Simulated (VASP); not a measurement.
# SrO: surface energy

SrO, slab, 16 atoms in the cell. PBE; PAW potentials Sr_sv, O (PBE set).

Crystal: SrO, Fm-3m; Vacuum (Å): 9; k-point spacing in the plane (1/Å): 0.45; Face: (2 1 1); Atomic planes: 8; Starting cell: bulk cell relaxed first with the same functional.

## Input

INCAR.step1:
```
PREC     = Accurate       # precision mode
ENCUT    = 400            # plane-wave cutoff, eV
EDIFF    = 0.001          # SCF threshold, eV
ISMEAR   = 0              # smearing method
SIGMA    = 0.05           # smearing width, eV
LREAL    = False          # projectors in reciprocal space
LASPH    = True           # aspherical terms in the spheres
ALGO     = Normal         # electronic algorithm
NELM     = 120            # most SCF steps
LWAVE    = False          # write WAVECAR
LCHARG   = False          # write CHGCAR
GGA      = PE             # functional
KPAR     = 8             
```

INCAR.step2, as INCAR.step1 but for:
```
- KPAR = 8
+ LVHAR = True
+ LVACPOTAV = True
+ LDIPOL = True
+ IDIPOL = 3
+ DIPOL = 0.5 0.5 0.5
```

KPOINTS.step1:
```
Automatic mesh
0
Gamma
  2 4 50
  0 0 0
```

KPOINTS.step2:
```
Automatic mesh
0
Gamma
  2 4 1
  0 0 0
```

POSCAR.step1:
```
SrO
1.0
    9.0134242687      0.0000000000      0.0000000000
    0.0000000000      3.6797150489      0.0000000000
   -3.0044747562      1.8398575245      1.0622422370
Sr O
1 1
Direct
    0.5000000000      0.0000000000      0.0000000000
    0.0000000000      0.0000000000      0.0000000000
```

POSCAR.step2:
```
SrO
1.0
    9.0134242687      0.0000000000      0.0000000000
    0.0000000000      3.6797150489      0.0000000000
    0.0000000000      0.0000000000     16.4356956580
Sr O
8 8
Direct
    0.3333333333      0.2500000000      0.2737943129
    0.0000000000      0.7500000000      0.3384245092
    0.6666666667      0.2500000000      0.4030547055
    0.3333333333      0.7500000000      0.4676849018
    0.0000000000      0.2500000001      0.5323150982
    0.6666666667      0.7500000001      0.5969452945
    0.3333333334      0.2500000001      0.6615754908
    0.0000000000      0.7500000001      0.7262056871
    0.8333333333      0.2500000000      0.2737943129
    0.5000000000      0.7500000000      0.3384245092
    0.1666666667      0.2500000000      0.4030547055
    0.8333333333      0.7500000000      0.4676849018
    0.5000000000      0.2500000001      0.5323150982
    0.1666666667      0.7500000001      0.5969452945
    0.8333333334      0.2500000001      0.6615754908
    0.5000000000      0.7500000001      0.7262056871
```

Commands (each step's output is kept before the next begins):
```
cat potpaw_PBE.64/Sr_sv/POTCAR potpaw_PBE.64/O/POTCAR > POTCAR
cp INCAR.step1 INCAR
cp KPOINTS.step1 KPOINTS
cp POSCAR.step1 POSCAR
mpirun -np 8 vasp_std > vasp.out
rm WAVECAR CHG
cp INCAR.step2 INCAR
cp KPOINTS.step2 KPOINTS
cp POSCAR.step2 POSCAR
mpirun -np 8 vasp_std > vasp.out
```

## Result

- Surface energy, atoms not relaxed (J/m²): 2.26
- Work function, upper and lower face (eV): 3.59, 3.59

Work function: 3.59 eV on both faces.

Limits: The face is cut as in the bulk; no reconstruction is tried; the program found no field-free region and charge left in the vacuum, so the vacuum level is rough; the atoms keep their starting positions, so the number serves for convergence, not as the relaxed result; band edges are those on the mesh, and even and odd meshes hold different points.

VASP 6.6.1 took 92 s on 8 cores (Intel Xeon Platinum 8488C (Sapphire Rapids)), a shared host.
